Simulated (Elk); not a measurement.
## Ir (bcc type) with the speed of light scaled

```yaml
crystal:
  lattice:
    - [-1.51285, 1.51285, 1.51285]
    - [1.51285, -1.51285, 1.51285]
    - [1.51285, 1.51285, -1.51285]
  atoms:
    - { symbol: Ir, position: [0.00000, 0.00000, 0.00000] }
```

The cell is a prototype at a set volume, not relaxed; it needn't be the stable phase.

Level of theory: DFT with LDA, scalar-relativistic, in Elk 11.2.3 (with local patches); a Γ-centred 18×18×18 k mesh, Fermi–Dirac smearing of 0.082 eV, R·Kmax = 7.5, lmax = 8, sphere radii Ir 2.35 bohr, no spin polarisation. all-electron APW+lo with Dirac cores.

Spin–orbit coupling is left out of the bands (the Dirac cores keep it), which matters for the heavy atoms. Elk's basis wasn't converged run by run.

The speed of light is multiplied by the factor in the first column at a fixed cell: 100 is the non-relativistic limit, and factors under 1 make relativity stronger than in nature. Core levels are depths below the Fermi level (valence top where gapped); d and s states are counted within 12 eV under the Fermi level.

```json
{"c/c0": "0.8", "N(EF), interpolated DOS (states/eV/atom)": "?", "Ir 5s (eV)": "110.1", "Ir 4p splitting (eV)": "156.73", "centre of filled d (eV)": "-3.39", "filled s in the sphere (e)": "0.53", "sphere electrons − Z, Ir": "?"}
{"c/c0": "0.85", "N(EF), interpolated DOS (states/eV/atom)": "2.43", "Ir 5s (eV)": "103.9", "Ir 4p splitting (eV)": "131.03", "centre of filled d (eV)": "-3.38", "filled s in the sphere (e)": "0.50", "sphere electrons − Z, Ir": "-2.033"}
{"c/c0": "1", "N(EF), interpolated DOS (states/eV/atom)": "2.20", "Ir 5s (eV)": "92.5", "Ir 4p splitting (eV)": "84.45", "centre of filled d (eV)": "-3.33", "filled s in the sphere (e)": "0.42", "sphere electrons − Z, Ir": "-2.003"}
{"c/c0": "2", "N(EF), interpolated DOS (states/eV/atom)": "1.84", "Ir 5s (eV)": "75.9", "Ir 4p splitting (eV)": "17.41", "centre of filled d (eV)": "-3.24", "filled s in the sphere (e)": "0.31", "sphere electrons − Z, Ir": "-1.918"}
{"c/c0": "100", "N(EF), interpolated DOS (states/eV/atom)": "1.71", "Ir 5s (eV)": "71.5", "Ir 4p splitting (eV)": "0.01", "centre of filled d (eV)": "-3.21", "filled s in the sphere (e)": "0.28", "sphere electrons − Z, Ir": "-1.885"}
```

Fill in "sphere electrons − Z, Ir" for the row "0.8".

-2.044.

Give the missing entry: row "0.8", column "N(EF), interpolated DOS (states/eV/atom)".

2.59.

Run times: 5 timed runs behind this needed 41 to 44 s of wall time each (median 43 s), on one thread of Intel Xeon Platinum 8488C (Sapphire Rapids). Launch command: `OMP_NUM_THREADS=1 elk`. The hosts were shared, so the times are rough.
